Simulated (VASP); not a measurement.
A run of VASP 6.6.1 is set up as follows.

INCAR

```
ALGO = Fast
DIPOL = 0.5 0.5 0.500
EDIFF = 1E-7
ENCUT = 520
GGA = PE
IDIPOL = 3
ISIF = 2
ISMEAR = 1
IVDW = 12
KPAR = 2
LASPH = T
LCHARG = T
LDIPOL = T
LREAL = F
LVACPOTAV = T
LVHAR = T
LWAVE = F
NELM = 80
PREC = Accurate
SIGMA = 0.1
```

Contents of KPOINTS:

```
k-points
0
Gamma
  13 13 1
```

The input POSCAR:

```
W4C3                                    
1.0
    1.4613884900      2.5311991400      0.0000000000
   -2.9227769700      0.0000000000      0.0000000000
    0.0000000000      0.0000000000     30.6490871400
  W               C             
     4     3
Selective dynamics
Direct
     0.0000000000000000    0.0000000000000000    0.3604088700000005   F   F   F
     0.0000000000000000    0.0000000000000000    0.4518738583280722   T   T   T
     0.0000000000000000    0.0000000000000000    0.5450245708877912   T   T   T
     0.0000000000000000    0.0000000000000000    0.6364479726918961   T   T   T
     0.6666669999999968    0.3333330000000032    0.4047687150130520   T   T   T
     0.6666669999999968    0.3333330000000032    0.4984572314973043   T   T   T
     0.6666669999999968    0.3333330000000032    0.5921289749946580   T   T   T
```

Potentials or basis: VASP PAW PBE potentials, release 64 (W_sv, C).

Launch:

```console
$ cat potpaw_PBE.64/W_sv/POTCAR potpaw_PBE.64/C/POTCAR > POTCAR
$ mpirun -np 2 vasp_std > vasp.out
```

(1) Predict the dispersion energy per atom.

(2) Predict the work function of the upper face.

(3) Estimate the band gap on the k mesh.

Answers

(1) -0.379 eV.

(2) 4.89 eV.

(3) none (metal or under the smearing width).

The VASP run behind this took 2.8 min of wall time on 2 MPI ranks of Intel Xeon 6975P-C (Granite Rapids). The host was shared with other jobs, which can slow a run.
